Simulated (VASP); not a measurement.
# WS₂: electric field gradients, 5 variants

WS₂, P6_3/mmc (no. 194), 6 atoms in the cell. PBE, electric field gradients; PAW potentials W_sv, S (PBE set).

| Cell | Vzz of S (V/Å²) | Vzz of W (V/Å²) | Time (s) |
|---|---|---|---|
| strain = -0.02 | -52.48 | -171.33 | 16 |
| strain = -0.01 | -49.53 | -164.22 | 18 |
| as given | -46.55 | -157.16 | 15 |
| strain = 0.01 | -43.53 | -150.16 | 14 |
| strain = 0.02 | -40.49 | -143.20 | 13 |

Limits: Spin-orbit coupling is left out, which can matter next to heavy atoms; the strain is along z alone, with the lattice in the plane and the fractional coordinates held.

## Input of the first row

INCAR:
```
SYSTEM = WS2
GGA = PE
PREC = Accurate
ENCUT = 400
EDIFF = 1E-7
LREAL = .False.
LASPH = .True.
ALGO = Normal
NELM = 120
LWAVE = .False.
LCHARG = .False.
ISMEAR = 0
SIGMA = 0.02
KPAR = 4
LEFG = .True.
QUAD_EFG = 0 -67.8
```

KPOINTS:
```
k-points
0
Gamma
  9 9 2
```

POSCAR:
```
WS2
1.0
    3.1800000000      0.0000000000      0.0000000000
   -1.5900000000      2.7539607840      0.0000000000
    0.0000000000      0.0000000000     12.2500000000
W S
2 4
Direct
    0.6666666667      0.3333333333      0.7500000000
    0.3333333333      0.6666666667      0.2500000000
    0.6666666667      0.3333333333      0.3750000000
    0.3333333333      0.6666666667      0.8750000000
    0.6666666667      0.3333333333      0.1250000000
    0.3333333333      0.6666666667      0.6250000000
```

Commands:
```
cat potpaw_PBE.64/W_sv/POTCAR potpaw_PBE.64/S/POTCAR > POTCAR
mpirun -np 4 vasp_std > vasp.out
```

VASP 6.6.1 took 16 s on 4 cores (AMD EPYC 9R45 (Zen 5)), a shared host.
